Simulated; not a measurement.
Calculated with an electronic-structure code: K₂TeBr₆, settings compared

Run with:

```bash
dft run input.yaml --threads 1 --pin off --max-ram 2560MiB --backend cpu --events-out ev --progress --plain --runs-dir out
```

input.yaml:

```yaml
crystal:
  lattice:
    - [0.0, 7.44711, 0.0]
    - [7.44711, 0.0, 0.0]
    - [3.723555, 3.723555, -5.265948]
  atoms:
    - { symbol: Te, position: [0.0, 0.0, 0.0] }
    - { symbol: K, position: [0.25, 0.75, 0.5] }
    - { symbol: K, position: [0.75, 0.25, 0.5] }
    - { symbol: Br, position: [0.25, 0.25, 0.5] }
    - { symbol: Br, position: [0.75, 0.75, 0.5] }
    - { symbol: Br, position: [0.251, 0.251, 0.0] }
    - { symbol: Br, position: [0.251, 0.749, 0.0] }
    - { symbol: Br, position: [0.749, 0.749, 0.0] }
    - { symbol: Br, position: [0.749, 0.251, 0.0] }
  symmetry: { tolerance: 0.0003 }
kpoints:
  mp_grid: { grid: [4, 4, 4], shift: [0, 0, 0] }
magnetization:
  spin_polarized: false
scf:
  occupations: { method: fermi_dirac }
hamiltonian:
  pseudopotentials: { kind: paw }
  xc: pbe
basis:
  ecutwfc: 420
output:
  forces: true
  stress: true
  eigenvalues: true
```

Origin of the cell: a known structure type with other elements, at an estimated volume, so it need not be a known compound.

The smearing width isn't typed, so it takes its default of 0.1 eV.

Output of this run (shortened):

```
Pseudopotentials: kind: paw
Pseudopotential: Te, paw, valence charge 16, recommended cutoff 420 eV (normal), Te.paw
Pseudopotential: K, paw, valence charge 9, recommended cutoff 420 eV (normal), K.paw
Pseudopotential: Br, paw, valence charge 7, recommended cutoff 420 eV (normal), Br.paw
Functional definition: PBE
  exchange = pbe_x(kappa = kappa, mu = beta*pi^2/3)
  correlation = pbe_c(beta = beta)
Crystal: 9 atoms, lattice volume = 292.047 Å³
Basis set: ecut = 420 eV, 5769 PW (Γ), exchange–correlation on 100×100×100 points (8 copies of the dense FFT grid, shifted against one another)
Bands: 47, of which v1, the nominal top of the filled ones, is band 38 counted from 1 (37 counted from 0)
Symmetry: 16 space group operations
Space group: I4/mmm (ITA 139), of the structure as read, at distance tolerance 2.0e-3 Å
[… 7 lines left out …]
Initial density: superposition of atomic densities (neutral atoms: chi_scale 0, normalization atom), corrected by the library's trained network
Functional: x = pbe(κ = 0.804, μ = 0.219515), c = pbe(β = 0.066725)
SCF iter   1: F=—  HF=-26763.484118 eV  Δρ=6.06e-4  dr2=1.30e-3  defer=7
SCF iter   2: F=—  HF=-26763.487536 eV  Δρ=4.10e-4  dr2=9.82e-4  defer=9
SCF iter   3: F=—  HF=-26763.487471 eV  Δρ=2.52e-4  dr2=2.39e-4  defer=2
SCF iter   4: F=—  HF=-26763.487594 eV  Δρ=5.78e-5  dr2=2.13e-5  defer=2
SCF iter   5: F=—  HF=-26763.487485 eV  Δρ=2.60e-5  dr2=7.34e-6  defer=2
SCF iter   6: F=—  HF=-26763.487484 eV  Δρ=1.02e-5  dr2=9.34e-7  defer=2
SCF iter   7: F=-26763.487484 eV  HF=-26763.487484 eV  Δρ=2.82e-6  dr2=9.22e-8
SCF 1 converged in 7 iterations: F = -26763.487484 eV  dr2 = 9.22e-8
SCF converged after 7 iterations
Free energy (F): -26763.487484 eV
Harris-Foulkes:  -26763.487484 eV  (|F-HF|=7.59e-8)
Internal energy: -26763.487440 eV  (E = F + TS)
E sigma→0 (E₀):  -26763.487462 eV
Entropy (-TS):   -0.000043 eV (-0.005 meV/atom)
Fermi energy:    4.485906 eV
--- Per-component energies (eV) ---
  E_band       = -659.382171
  E_kinetic    = 1491.907411
  E_local      = -4576.362163  (includes V_loc(G=0)·N_el)
  E_nonlocal   = 136.893536
  E_hartree    = 1924.852304
  E_xc         = -1982.855285
  E_vxc        = -1056.773208  (∫ρ·V_xc dr)
  E_paw        = -19704.707229  (= ΣΔE_a)
  E_vpaw       = -504.760625  (= ΣTr[D̂ρ^β])
  E_aug_tail   = -0.000215  (compensation charges beyond the density's cutoff)
  E_ewald      = -4053.215800
  E_smearing   = -0.000043  (= −TS)
  Σ components = -26763.487484   (vs F -26763.487484, Δ=0.00e0)
--- Forces (eV/Å), atoms counted from 1 ---
  atom   1  Te     0.000000    -0.000000     0.000000
  atom   2  K      0.000000     0.000000     0.000000
  atom   3  K      0.000000     0.000000    -0.000000
  atom   4  Br     0.000000    -0.000000     0.745336
  atom   5  Br     0.000000    -0.000000    -0.745336
  atom   6  Br     0.459554     0.459554     0.000000
  atom   7  Br    -0.459554     0.459554     0.000000
  atom   8  Br    -0.459554    -0.459554     0.000000
  atom   9  Br     0.459554    -0.459554     0.000000
  max |Σ_I F_I| component: 1.11e-16 eV/Å
--- Stress (GPa, compression-positive) ---
        3.175209       0.000000       0.000000
        0.000000       3.175209       0.000000
        0.000000       0.000000       3.411724
  P = ⅓ Tr σ = 3.2540 GPa (32.540 kbar)
```

The same input was run again with these changes:

1. `scf.eigensolver.kind` default → davidson; `basis.precision` default → f64; `basis.xc_grid` default → 3; `scf.occupations.method` fermi_dirac → gaussian; `scf.occupations.width` default → 0.005
2. `scf.n_extra_bands` default → 2; `scf.convergence.dr2_threshold` default → 0.0001; `scf.mixing.preconditioner` default → none
3. `total_charge` default → 1; `kpoints.mp_grid.grid` [4, 4, 4] → [3, 3, 3]
4. `kpoints.mp_grid.shift` [0, 0, 0] → [0.5, 0.5, 0.5]

| run | end | SCF iterations | P (GPa) | max force component (eV/Å) | moment (μB) | ΔE(σ→0) (meV/atom) |
| --- | --- | --- | --- | --- | --- | --- |
| base | converged | 7 | 3.25 | 0.745 | – | 0 |
| 1 | converged | 6 | 3.25 | 0.745 | – | 0.00 |
| 2 | converged | 6 | 3.25 | 0.745 | – | 0.00 |
| 3 | converged | 8 | – | 0.188 | – | – |
| 4 | converged | 7 | 3.25 | 0.746 | – | -0.11 |

Energies are compared only where functional, datasets, charge and starting cell are the same.

Not properties of the system: run 3 (too coarse or loose: `kpoints.mp_grid.grid` = [3, 3, 3]).

Caveats of the base run: no spin-orbit coupling, though heavy elements are present.

Run 2: the SCF threshold is loose for forces.
Run 3: charged cell with a uniform background, whose pressure depends on convention; no moments, though an odd count or open d shells may carry them; the k mesh is coarse if the cell is a metal.
Run 4: the k mesh keeps only part of the crystal's symmetry.

The base run ran for 4.7 s of wall time on 1 CPU thread(s) of a shared host, from the program's own first density.
